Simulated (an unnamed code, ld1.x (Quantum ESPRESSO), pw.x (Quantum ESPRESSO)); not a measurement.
**W (Z = 74): does the TM potential hold in the solid?**

ld1.x (Quantum ESPRESSO) 7.5 input, shortened:

```
&input
   title='W', zed=74., rel=1, dft='PBESOL', iswitch=3,
   config='[Xe] 4f14 5d4 6s2 6p0'
 /
 &inputp
   pseudotype=2, tm=.true., lloc=1,
   nlcc=.false.
 /
3
6S  1  0   2.00   0.00  3.12  3.12  0.0
5D  3  2   4.00   0.00  2.08  2.08  0.0
6P  2  1   0.00   0.00  3.54  3.54  0.0
 &test
   configts(1)='5d4 6s2 6p0'
 /
```

Crystal test: bcc W in pw.x 7.5, no spin, 15³ k-points, Fermi–Dirac smearing 0.01 Ry, cutoffs 45/180 Ry. The reference is all-electron LAPW (unnamed code) with the same functional, mesh and smearing; V0 and B0 come from Birch–Murnaghan fits to the pressures at five volumes. Errors are pseudo minus all-electron; Δ is the rms difference of the E(V) curves that follow from these fits, minima aligned, over ±6 % about the mean V0. Mesh and smearing are coarse, so the numbers serve the comparison and aren't converged zero-temperature values; the lattice is a test structure that the element need not adopt.

```csv
V (Å³/atom),P all-electron (GPa),P pseudo (GPa)
14.903,18.56,67.88
15.295,8.81,53.86
15.687,0.22,41.49
16.079,-7.35,30.55
16.471,-14.00,20.88
```

All-electron: a0 = 3.155 Å (V0 = 15.70 Å³/atom), B0 = 321.1 GPa.

Pseudopotential: mean pressure error (GPa): +41.68. The pressure does not cross zero within the volumes sampled, so no fit is given. The largest radius (3.54 bohr) exceeds half the bond length (2.58 bohr), so the spheres overlap, which is one possible source of error among others. This is a poor potential for the solid.

Task: At the middle volume, how do free energy and pressure move when the wave cutoff is lowered (ecutrho kept at four times it)?

Result:

```
cutoff (Ry)  shift of F (meV/atom)  shift of P (GPa)
         20                +1683.5            -60.48
         27                 +198.4            -11.89
         36                   +3.6             -0.51
```

The run at the middle volume (120 k-points, 6 iterations) took about 7 s on one core of a shared host (Neoverse-V1, 32 threads, 247 GiB, load 25).
